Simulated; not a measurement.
A crystal relaxed with r2SCAN has space group P3m1 (No. 156) and a = 3.304 Å, c = 10.442 Å.

| atom | site | x | y | z |
| --- | --- | --- | --- | --- |
| Al | 1b | 0.3333 | 0.6667 | 0.0113 |
| Sc | 1b | 0.3333 | 0.6667 | 0.4832 |
| Al | 1c | 0.6667 | 0.3333 | 0.2392 |
| Sc | 1c | 0.6667 | 0.3333 | 0.7557 |
| Xx | 1b | 0.3333 | 0.6667 | 0.1925 |
| Xx | 1b | 0.3333 | 0.6667 | 0.6872 |
| Xx | 1c | 0.6667 | 0.3333 | 0.4191 |
| Xx | 1c | 0.6667 | 0.3333 | 0.9618 |

r2SCAN gives a direct gap of 3.50 eV at K. HSE06 gives an indirect gap of 4.385 eV, from K to H; the least direct gap is 4.389 eV at K. Least and direct gap differ so little that the kind isn't settled. Meshes: r2SCAN 12×12×4, HSE06 6×6×2. r2SCAN's ε∞ is 5.4 along x and y, 5.3 along z.

Problem. Which element is Xx?
A. Sb
B. N
C. Bi
D. As

Solution. B. Xx is N: an ordered 8-atom cell of ScAlN2 on the wurtzite lattice (P3m1). Around Al lie 4 N at 1.89–1.98 Å; around Sc lie 4 N at 2.02–2.13 Å; around Al lie 4 N at 1.88–1.97 Å; around Sc lie 4 N at 2.04–2.15 Å; around N lie 4 Al at 1.89–1.97 Å; around N lie 4 Sc at 2.04–2.13 Å; around N lie 1 Al at 1.88 Å and 3 Sc at 2.02 Å; around N lie 3 Al at 1.98 Å and 1 Sc at 2.15 Å.

These are computed values for a spin-unpolarised cell that may be hypothetical; none is a measurement.

The meshes of the hybrids are coarse, so their gaps aren't converged to the digits shown.

Cost: 7 timed runs behind this (inputs of 8 atoms) took 7.8 s to 2.1 min of wall time each (median 28 s), on 4 threads of Arm Neoverse V2. For example: r2SCAN single point, 14 s; r2SCAN relaxation, 28 s; HSE06 single point, 63 s. The times give a sense of scale, and aren't a controlled comparison. The hosts were shared with other jobs. The program was a development build.
